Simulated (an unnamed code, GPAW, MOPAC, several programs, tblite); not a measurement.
CaI2 (1T monolayer) from semi-empirical methods to plane-wave DFT

CaI2 (1T monolayer), relaxed with r2SCAN in the unnamed code, was computed with several methods. In-plane lattice: a = 4.518 Å, b = 4.518 Å, γ = 120.0°; thickness between the outer nuclei 3.52 Å. Ca is surrounded by 6 I at 3.15 Å; I is surrounded by 3 Ca at 3.15 Å. These are computed values for a spin-unpolarised cell that may be hypothetical; none is a measurement.

```cif
data_structure
_symmetry_space_group_name_H-M 'P 1'
_symmetry_Int_Tables_number 1
_cell_length_a 4.5178
_cell_length_b 4.5178
_cell_length_c 31.2102
_cell_angle_alpha 90.000
_cell_angle_beta 90.000
_cell_angle_gamma 120.000
_cell_volume 551.67
loop_
_atom_site_label
_atom_site_type_symbol
_atom_site_fract_x
_atom_site_fract_y
_atom_site_fract_z
_atom_site_occupancy
Ca1 Ca 0.00000 0.00000 0.28837 1
I1 I 0.33333 0.66667 0.34482 1
I2 I 0.66667 0.33333 0.23191 1
```
The sheet repeats along a and b alone.

Gaps and times are for a single point on this cell. Times are rough, from shared hosts (Arm Neoverse V2), and each method has its own mesh and cell size. PM6 (MOPAC), PM7 (MOPAC), GFN1-xTB (tblite), GFN2-xTB (tblite) treat a cluster of cells at its zone centre, which samples few k points: where these miss a band edge, the gap comes out too large for that reason alone. Gaps from k meshes are read at a limited set of points (mesh, symmetry points, PBE's band edges), so each method's own least gap may be somewhat smaller. xTB and the PM methods were fitted mostly to molecules, and can miss a solid's gap by electronvolts. Minimal bases can be far off for gaps. d marks a direct gap, i an indirect one (no mark: not told apart).

```tsv
method	kind	gap (eV)	atoms computed	processor time
PM7 (MOPAC)	semi-empirical	8.79	27	-
GFN1-xTB (tblite)	tight binding	3.95	27	-
PM6 (MOPAC)	semi-empirical	7.70	27	-
GFN2-xTB (tblite)	tight binding	6.21	27	-
light PBE (260 eV and a coarse mesh)	light plane-wave	3.93 i	3	2.6 s
PBE/single zeta (GPAW)	small basis	4.22 i	3	-
PBE	semilocal	3.90 i	3	9.1 s
r2SCAN	semilocal	4.41 i	3	27 s
```

Against r2SCAN (4.41 eV) and with closed or daggered gaps left aside, the nearest gap at the points sampled is that of PBE/single zeta (GPAW) (-0.19 eV) and the farthest that of PM7 (MOPAC) (+4.38 eV). r2SCAN is only a yardstick of convenience: semilocal gaps usually lie below measured ones, which GLLB-SC and hybrids aim to mend.

Runs without a result: GLLB-SC (GPAW) (single point).

No spin-orbit coupling is included; it can move band edges with weight on the heavy atoms by tenths of an eV.
